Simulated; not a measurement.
Level of theory: DFT PBE, scalar-relativistic, plane waves, PAW. All cells share a 420 eV cutoff and Γ-centred k meshes spaced about 0.3 Å⁻¹ or finer (0.25 for metals, 2π included). No spin polarisation.

Relaxed structures of BaHgI₄, with energies over the first row. Coordination counts I atoms around Ba and Hg (those within 1.25 times the shortest such distance or 1.15 times the sum of covalent radii; a plus sign parts nearer from farther groups).

```json
{"#": "1", "form": "P2/m", "sites": "Ba 1f; Hg 1a; I 2m, 2n", "V (Å³/atom)": "50.8", "coordination": "Ba 6, Hg 6", "ΔE (meV/atom)": "0"}
{"#": "2", "form": "P-3m1", "sites": "Ba 1b; Hg 1a; I 2d, 2d", "V (Å³/atom)": "50.0", "coordination": "Ba 6, Hg 6", "ΔE (meV/atom)": "12"}
{"#": "3", "form": "Fmmm", "sites": "Ba 4a; Hg 4b; I 8i, 8e", "V (Å³/atom)": "49.2", "coordination": "Ba 6, Hg 2", "ΔE (meV/atom)": "42"}
{"#": "4", "form": "P4mm", "sites": "Ba 1a; Hg 1a; I 2c, 1a, 1b", "V (Å³/atom)": "49.3", "coordination": "Ba 1+8, Hg 1+4", "ΔE (meV/atom)": "122"}
```

A further structure, relaxed alike:

```cif
data_structure
_symmetry_space_group_name_H-M 'P 1'
_symmetry_Int_Tables_number 1
_cell_length_a 6.2652
_cell_length_b 6.2652
_cell_length_c 8.1321
_cell_angle_alpha 96.344
_cell_angle_beta 96.344
_cell_angle_gamma 93.347
_cell_volume 314.51
loop_
_atom_site_label
_atom_site_type_symbol
_atom_site_fract_x
_atom_site_fract_y
_atom_site_fract_z
_atom_site_occupancy
Ba1 Ba 0.50000 0.50000 0.50000 1
Hg1 Hg 0.00000 0.00000 0.50000 1
I1 I 0.97487 0.39865 0.72819 1
I2 I 0.60135 0.02513 0.27181 1
I3 I 0.02513 0.60135 0.27181 1
I4 I 0.39865 0.97487 0.72819 1
```

Problem. Place it among the others.

Solution. It falls between rows 3 and 4, 70 meV/atom above row 1, with space group C2/m (No. 12) and 52.4 Å³/atom. Counting I atoms around Ba and Hg, this cell has Ba 4+4, Hg 4 and row 1 has Ba 6, Hg 6. Ba is surrounded by 4 I at 3.46 Å, 4 I at 4.00 Å, 2 Hg at 4.30 Å and 2 Hg at 4.56 Å; around Hg lie 4 I at 2.97 Å, 2 Ba at 4.30 Å, 4 I at 4.38 Å and 2 Ba at 4.56 Å; I has 1 Hg at 2.97 Å, 1 Ba at 3.46 Å, 2 I at 3.86–4.09 Å and 1 Ba at 4.00 Å.

No dispersion correction is applied, so the spacing and binding between layers, chains or molecules are poorly described (P2/m, P-3m1, C2/m), and this can change margins and order among such cells. Spin–orbit coupling, which can matter for Hg and I, is left out. With atoms moved at random, row 1 (by 49 meV/atom) fell into a lower structure. Row 2, row 3, row 4 and the further cell had no clear such test and can be saddle points.

Wall time of the runs, where recorded: PBE cell relaxation (5 runs, 6 atoms), 64 s to 7.4 min each on one thread; PBE phonon run, 19 min on 3 threads. They ran on Arm Neoverse V1. Launch command of the longest: `dft run input.yaml --threads 3 --pin off --max-ram 7680MiB --backend cpu --events-out ev --progress --plain --runs-dir out`. Each time covers all that its run computed. The hosts were shared, and the program was a development build.
